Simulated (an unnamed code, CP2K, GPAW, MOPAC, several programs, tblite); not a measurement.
# Ga2SbAs: cheap methods against density-functional theory

Aim: run Ga2SbAs through methods of unlike cost and see what each gets.

Program: MOPAC, tblite, CP2K, GPAW, the unnamed code (versions at each run). Level of theory: no spin polarisation, static lattice; gaps from single points on the cell relaxed beforehand with r²SCAN. These are calculated values, not measurements.

4 further runs of the same task are left out: 4 set aside as unsound or not needed.

## 1. The system as given

Symmetry: R3m, No. 160, trigonal system. The conventional cell has a = 4.181 Å, b = 4.181 Å, c = 20.464 Å, α = 90.00°, β = 90.00°, γ = 120.00°. As (site symmetry 3m) has 4 Ga at 2.45 to 2.53 Å as nearest neighbours. Sb (site symmetry 3m) has 4 Ga at 2.60 to 2.65 Å as nearest neighbours. Ga (site symmetry 3m) is surrounded by 3 As at 2.53 Å and 1 Sb at 2.65 Å. Ga (site symmetry 3m) is surrounded by 1 As at 2.45 Å and 3 Sb at 2.60 Å.

As a file:

```
CELL_PARAMETERS angstrom
2.09030 1.20684 6.82145
-2.09030 1.20684 6.82145
0.00000 -2.41367 6.82145
ATOMIC_POSITIONS crystal
As 0.00014 0.00014 0.00014
Sb 0.50008 0.50008 0.50008
Ga 0.62976 0.62976 0.62976
Ga 0.12002 0.12002 0.12002
```

The structure type (ordered alloy on zincblende lattice) is imposed and need not be the compound's stable one.

**Question.** The methods are PM6, PM7, GFN1-xTB (tblite), GFN2-xTB (tblite), PBE/DZVP, PBE/single-zeta, PBE/SZV, coarse PBE, PBE, r2SCAN. What gap does r2SCAN give on this cell, and which other methods (full PBE left aside) come nearest to r2SCAN and farthest in gap?

| quantity | value |
| --- | --- |
| r2SCAN | no gap, 25.81 Å³/atom, B₀ 61 GPa |
| gap: nearest and farthest of the other methods | GFN1-xTB (tblite), PBE/DZVP, PBE/single-zeta, PBE/SZV, coarse PBE (about 0.00 eV off); GFN2-xTB (tblite) (+1.27 eV) |

In words: For the gap (full PBE left aside), GFN1-xTB (tblite), PBE/DZVP, PBE/single-zeta, PBE/SZV, coarse PBE tie for nearest to r2SCAN; GFN2-xTB (tblite) is farthest. A minimal basis or a coarse cutoff and mesh shifts results by its own error, so closeness to r2SCAN can be chance. Cluster runs see only the k-points that fold onto the zone centre, so their gaps can miss the band edges. PM7, PM6 ended in an unphysical state and are left out of the comparison. No volume is given for GFN2-xTB (tblite), PBE/DZVP, PBE/single-zeta, PBE/SZV, coarse PBE, which can hide a larger miss. Overlaps count as a gap of zero in the misses; they are PBE/DZVP -0.04, coarse PBE -0.04, PBE -0.04 eV. GFN2-xTB (tblite) disagrees with r2SCAN even on whether there is a gap. Semilocal functionals can close a small real gap, so r2SCAN's «no gap» may be its own error. r2SCAN is a yardstick, not the truth. Spin-orbit coupling is left out throughout.

The unnamed code was a development build.
